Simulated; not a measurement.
An input:

```yaml
crystal:
  lattice:
    - [2.4792449404, 0.0, 0.0]
    - [0.0, 2.4792449404, 0.0]
    - [0.0, 0.0, 2.4792449404]
  atoms:
    - { symbol: P, position: [0.0, 0.0, 0.0] }
hamiltonian:
  xc: pbesol
  pseudopotentials:
    kind: paw
    paw:
      P: "pseudopotentials/P.paw"
basis:
  ecutwfc: 420
  fft_grid_basis: typed
kpoints:
  mp_grid: { grid: [15, 15, 15], shift: [0, 0, 0] }
magnetization:
  spin_polarized: false
scf:
  occupations: { method: fermi_dirac, width: 0.1 }
  lower_state_search: "off"
output:
  stress: true
```

Terminal output

```
Warning: the record states the generating functional pbe (its physics header spells it `PBE`), which answers neither for hamiltonian.xc's functional nor for the pbesol family's — results may be inconsistent (PPs are generated against a specific XC)
Engine: dft, x86_64-unknown-linux-gnu
Pseudopotentials: kind: paw
Pseudopotential: P, paw, valence charge 5, recommended cutoff 420 eV (normal) 
Functional definition: PBEsol
  exchange = pbesol_x
  correlation = pbesol_c
Crystal: 1 atoms, lattice volume = 15.239 Å³
Basis set: ecut = 420 eV, 305 PW (Γ)
Bands: 7, of which v1, the nominal top of the filled ones, is band 3 counted from 1 (2 counted from 0)
Symmetry: 48 space group operations
Space group: Pm-3m (ITA 221), of the structure as read, at distance tolerance 2.5e-5 Å
k-points: 120 of 3375
Non-local potential: P, projectors of the file, l = 0: 2, l = 1: 2, l = 2: 2
PAW form: soft (Blöchl's): semilocal exchange-correlation on the pseudo side does not see the compensation charge
PAW frozen core: P, regenerated for the run's functional, and the local potential with it (the file was generated under x = pbe(κ = 0.804, μ = 0.2195149727645171), c = pbe(β = 0.06672455060314922))
PAW one-centre angular grid: P, 110 points (default); XC on 64 Gauss nodes
Initial density: superposition of atomic densities (neutral atoms: chi_scale 0, normalization atom), corrected by the library's trained network
Initial wavefunctions: pseudopotential atomic-orbital guess
Functional: x = pbesol(κ = 0.804, μ = 0.12345679012345678), c = pbesol(β = 0.046)
SCF iter   1: F=—  HF=-740.035501 eV  |F-HF|=—  |Δ(HF+E_count)|=         —  Δρ=9.16e-4  dr2=4.54e-5  ethr=1.77e-3  ⟨swp⟩=6.1  Hψ=7816  notcnv=0
SCF iter   2: F=—  HF=-740.035522 eV  |F-HF|=—  |Δ(HF+E_count)|=   2.04e-5  Δρ=5.33e-4  dr2=2.53e-5  ethr=9.08e-7  ⟨swp⟩=2.3  Hψ=2132  notcnv=0
SCF iter   3: F=—  HF=-740.035536 eV  |F-HF|=—  |Δ(HF+E_count)|=   1.44e-5  Δρ=2.87e-4  dr2=1.55e-5  ethr=5.05e-7  ⟨swp⟩=2.0  Hψ=1110  notcnv=0
SCF iter   4: F=—  HF=-740.035529 eV  |F-HF|=—  |Δ(HF+E_count)|=   6.54e-6  Δρ=8.96e-5  dr2=1.47e-6  ethr=3.10e-7  ⟨swp⟩=2.0  Hψ=1099  notcnv=0
iter 5 did not close the SCF: its close was put off for the readings that it lacked (scf_convergence_deferred on its scf_iter line)
SCF iter   5: F=-740.035529 eV  HF=-740.035529 eV  |F-HF|=9.23e-9  |Δ(HF+E_count)|=   7.16e-7  Δρ=9.30e-6  dr2=1.76e-8  ethr=2.94e-8  ⟨swp⟩=2.5  Hψ=1113  notcnv=0
SCF iter   6: F=-740.035529 eV  HF=-740.035529 eV  |F-HF|=1.84e-9  |Δ(HF+E_count)|=   5.29e-9  Δρ=4.06e-6  dr2=3.33e-9  ethr=3.51e-10  ⟨swp⟩=1.9  Hψ=2321  notcnv=0
SCF 1 converged in 6 iterations: F = -740.035529 eV  dr2 = 3.33e-9
SCF converged after 6 iterations
Free energy (F): -740.035529 eV
Harris-Foulkes:  -740.035529 eV  (|F-HF|=1.84e-9)
Internal energy: -740.020918 eV  (E = F + TS)
E sigma→0 (E₀):  -740.028223 eV
Entropy (-TS):   -0.014611 eV (-14.611 meV/atom)
Fermi energy:    10.296705 eV
--- Per-component energies (eV) ---
  E_band       = 18.502903
  E_kinetic    = 70.297013
  E_local      = -28.491895  (includes V_loc(G=0)·N_el)
  E_nonlocal   = 33.370832
  E_hartree    = 5.986303
  E_xc         = -61.289604
  E_vxc        = -61.132980  (∫ρ·V_xc dr)
  E_paw        = -553.949138  (= ΣΔE_a)
  E_vpaw       = -7.512930  (= ΣTr[D̂ρ^β])
  E_aug_tail   = 0.000003  (compensation charges beyond the density's cutoff)
  E_ewald      = -205.990527
  E_core_change = 0.046096  (= ΣΔE_core)
  E_smearing   = -0.014611  (= −TS)
  E_closure    = 0.000000  (closes the sum)
  Σ components = -740.035529   (vs F -740.035529, Δ=0.00e0)
--- Stress (GPa, compression-positive) ---
       -7.354635       0.000000       0.000000
       -0.000000      -7.354635       0.000000
        0.000000       0.000000      -7.354635
  P = ⅓ Tr σ = -7.3546 GPa (-73.546 kbar)
```

Launched by

```sh
dft run input.yaml --threads 2 --pin off --max-ram 5120MiB --backend cpu --events-out ev --progress --plain --runs-dir out
```

On 2 threads of AMD EPYC 7R43 64-Core Processor (Zen 3) (shared host) this took about 0.63 s of wall time and 0.97 s of CPU time.
